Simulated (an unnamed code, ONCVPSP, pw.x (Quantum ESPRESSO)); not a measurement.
# thorium: one change to the ONCV potential, in the atom and in the bcc crystal

| Property | Result |
| --- | --- |
| Element | thorium (Th) |
| Generator | ONCVPSP 4.0.1.1 (patched build) |
| Type | optimised norm-conserving Vanderbilt (ONCV) |
| Functional | PBE |
| Relativity | scalar-relativistic |
| Frozen core | [Xe] 4f14 5d10 |
| Valence charge | 12 |
| Reference configuration | 6s2 6p6 6d2 7s2 |
| Partial waves | 6s+7s: rc 2.90 bohr, ncon 4, nbas 9, qcut 3.5 1/bohr, 2 projectors; 6p: rc 2.70 bohr, ncon 4, nbas 8, qcut 5.3 1/bohr, 2 projectors, debl 0.7 Ha; 6d: rc 2.95 bohr, ncon 4, nbas 7, qcut 3.5 1/bohr, 2 projectors, debl 1.5 Ha; f scattering state at 0.15 Ha: rc 2.80 bohr, ncon 3, nbas 8, qcut 4.3 1/bohr, 2 projectors, debl 0.5 Ha |
| Local potential | polynomial inside 1.85 bohr (lpopt 5, dvloc0 2 Ha) |
| Core correction | polynomial model core, fcfact 0.55 |

In the p channel the program set the typed energies aside and used -0.857, 0.250 Ha. In the f channel the program set the typed energies aside and used -0.140, 0.360 Ha.

Change: f: qcut 6.5.

Cutoffs, loose and tight: the cutoffs (Ha) at which the residual kinetic energy of the hardest occupied pseudo-wave falls to 1 and 0.1 mHa per electron. They do not see the model core or the augmentation charge, which bear on the density cutoff. Test errors are all-electron minus pseudo excitation energies from the reference, over the configurations 6s2 6p6 6d2 7s1; 6s2 6p6 6d2 7s0; 6s2 6p6 6d1 7s0; 6s2 6p6 6d0 7s0; variants that change the core or the reference have their own tests.

Crystal test: bcc Th in pw.x 7.5, no spin, 12³ k-points, Fermi–Dirac smearing 0.01 Ry, cutoffs set for each file from its atomic test. The reference is all-electron LAPW (unnamed code) with the same functional, mesh and smearing; V0 and B0 come from Birch–Murnaghan fits to the pressures at five volumes. Errors are pseudo minus all-electron; Δ is the rms difference of the E(V) curves that follow from these fits, minima aligned, over ±6 % about the mean V0. Mesh and smearing are coarse, so the numbers serve the comparison and aren't converged zero-temperature values; the lattice is a test structure that the element need not adopt.

All-electron: a0 = 4.029 Å (V0 = 32.69 Å³/atom), B0 = 58.8 GPa.

Does the change bring the crystal closer to the all-electron result?

The mean pressure error goes from -0.79 to -0.30 GPa, so the change moves the solid closer to the all-electron pressures.

```tsv
quantity	base	changed
outcome (atom)	generated, projector energies reset by the program	generated, projector energies reset by the program
cutoff, loose (atom)	8.3 Ha	8.3 Ha
cutoff, tight (atom)	11 Ha	11 Ha
bound ghosts (atom)	none	none
largest test error (meV) (atom)	-27 over the solved tests; 1 of 4 tests not solved or not reliable	-27 over the solved tests; 1 of 4 tests not solved or not reliable
cutoffs in pw.x (Ry)	50/200	50/200
a0 (Å)	4.010	4.022
a0 error (%)	-0.47	-0.17
B0 error (%)	-2.1	-0.7
Δ (meV/atom)	5.9	2.2
mean pressure error (GPa)	-0.79	-0.30
```

Base: The generator flags a localised state at positive energy (s at 45 eV). Atomic configuration tests: 1 of 4 tests not solved or not reliable. The cutoffs count occupied waves only; projector 1 of the f channel, the hardest unoccupied one, needs 33 Ha at the loose tolerance. Changed file: The generator flags a localised state at positive energy (s at 45 eV). Atomic configuration tests: 1 of 4 tests not solved or not reliable.

Timing: two of the runs behind this (ONCVPSP) took 7.5 s of wall time each, on one thread of Arm Neoverse N1. Launch command: `oncvpsp.x < Th.dat > Th.out`. The machines were shared with other jobs, which can slow a run.
